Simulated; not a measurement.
Input

```yaml
crystal:
  lattice:
    - [0.0, 3.2360879635, 3.2360879635]
    - [3.2360879635, 0.0, 3.2360879635]
    - [3.2360879635, 3.2360879635, 0.0]
  atoms:
    - { symbol: Au, position: [0.125, 0.125, 0.125] }
    - { symbol: Au, position: [0.875, 0.875, 0.875] }
hamiltonian:
  xc: revpbe
  pseudopotentials:
    kind: paw
    paw:
      Au: "pseudopotentials/Au.paw"
basis:
  ecutwfc: 420
  fft_grid_basis: typed
kpoints:
  mp_grid: { grid: [14, 14, 14], shift: [0, 0, 0] }
magnetization:
  spin_polarized: false
scf:
  occupations: { method: fermi_dirac, width: 0.1 }
output:
  stress: true
```

Output

```
Engine: dft, aarch64-unknown-linux-gnu
Pseudopotentials: kind: paw
Pseudopotential: Au, paw, valence charge 19, recommended cutoff 420 eV (normal) 
Functional definition: revPBE
  parameter kappa = 1.245
  parameter beta = 0.06672455060314922
  exchange = pbe_x(kappa = kappa, mu = beta*pi^2/3)
  correlation = pbe_c(beta = beta)
Crystal: 2 atoms, lattice volume = 67.778 Å³
Basis set: ecut = 420 eV, 1363 PW (Γ)
Bands: 23, of which v1, the nominal top of the filled ones, is band 19 counted from 1 (18 counted from 0)
Symmetry: 48 space group operations
Space group: Fd-3m (ITA 227), of the structure as read, at distance tolerance 4.1e-5 Å
k-points: 104 of 2744
Non-local potential: Au, projectors of the file, l = 0: 3, l = 1: 2, l = 2: 2, l = 3: 1
PAW form: soft (Blöchl's): semilocal exchange-correlation on the pseudo side does not see the compensation charge
PAW frozen core: Au, regenerated for the run's functional, and the local potential with it (the file was generated under x = pbe(κ = 0.804, μ = 0.2195149727645171), c = pbe(β = 0.06672455060314922))
PAW one-centre angular grid: Au, 590 points (default); XC on 64 Gauss nodes
Initial density: superposition of atomic densities (neutral atoms: chi_scale 0, normalization atom), corrected by the library's trained network
Initial wavefunctions: pseudopotential atomic-orbital guess
Functional: x = revpbe(κ = 1.245, μ = 0.2195149727645171), c = pbe(β = 0.06672455060314922)
SCF iter   1: F=—  HF=-26317.497584 eV  |F-HF|=—  |Δ(HF+E_count)|=         —  Δρ=6.05e-3  dr2=3.65e-2  ethr=1.77e-3  ⟨swp⟩=5.8  Hψ=9408  notcnv=0
SCF iter   2: F=—  HF=-26317.491663 eV  |F-HF|=—  |Δ(HF+E_count)|=   5.92e-3  Δρ=2.15e-3  dr2=5.86e-3  ethr=9.61e-5  ⟨swp⟩=2.6  Hψ=4421  notcnv=0
SCF iter   3: F=—  HF=-26317.491018 eV  |F-HF|=—  |Δ(HF+E_count)|=   6.45e-4  Δρ=6.35e-4  dr2=2.54e-4  ethr=1.54e-5  ⟨swp⟩=2.0  Hψ=3505  notcnv=0
SCF iter   4: F=—  HF=-26317.491284 eV  |F-HF|=—  |Δ(HF+E_count)|=   2.67e-4  Δρ=1.44e-4  dr2=1.19e-5  ethr=6.68e-7  ⟨swp⟩=2.1  Hψ=4028  notcnv=0
SCF iter   5: F=—  HF=-26317.491301 eV  |F-HF|=—  |Δ(HF+E_count)|=   1.68e-5  Δρ=1.19e-5  dr2=8.86e-8  ethr=3.13e-8  ⟨swp⟩=2.3  Hψ=4534  notcnv=0
SCF iter   6: F=-26317.491302 eV  HF=-26317.491302 eV  |F-HF|=1.78e-10  |Δ(HF+E_count)|=   3.30e-7  Δρ=1.99e-6  dr2=1.72e-9  ethr=2.33e-10  ⟨swp⟩=2.9  Hψ=9022  notcnv=0
SCF 1 converged in 6 iterations: F = -26317.491302 eV  dr2 = 1.72e-9
SCF converged after 6 iterations
Free energy (F): -26317.491302 eV
Harris-Foulkes:  -26317.491302 eV  (|F-HF|=1.78e-10)
Internal energy: -26317.468379 eV  (E = F + TS)
E sigma→0 (E₀):  -26317.479840 eV
Entropy (-TS):   -0.022923 eV (-11.461 meV/atom)
Fermi energy:    7.337128 eV
--- Per-component energies (eV) ---
  E_band       = -860.688739
  E_kinetic    = 1208.496993
  E_local      = -5972.818362  (includes V_loc(G=0)·N_el)
  E_nonlocal   = 148.914216
  E_hartree    = 2512.564809
  E_xc         = -452.899334
  E_vxc        = -544.876601  (∫ρ·V_xc dr)
  E_paw        = -19435.134656  (= ΣΔE_a)
  E_vpaw       = -725.534830  (= ΣTr[D̂ρ^β])
  E_aug_tail   = 0.002943  (compensation charges beyond the density's cutoff)
  E_ewald      = -4326.526636
  E_core_change = -0.068351  (= ΣΔE_core)
  E_smearing   = -0.022923  (= −TS)
  E_closure    = 0.000000  (closes the sum)
  Σ components = -26317.491302   (vs F -26317.491302, Δ=0.00e0)
--- Stress (GPa, compression-positive) ---
       -3.540586      -0.000000      -0.000000
        0.000000      -3.540586       0.000000
       -0.000000       0.000000      -3.540586
  P = ⅓ Tr σ = -3.5406 GPa (-35.406 kbar)
```

Run time: the revPBE equation of state behind this (2 atoms in its input) took 3.8 s of wall time on 2 threads (processor not recorded). The program was a development build.
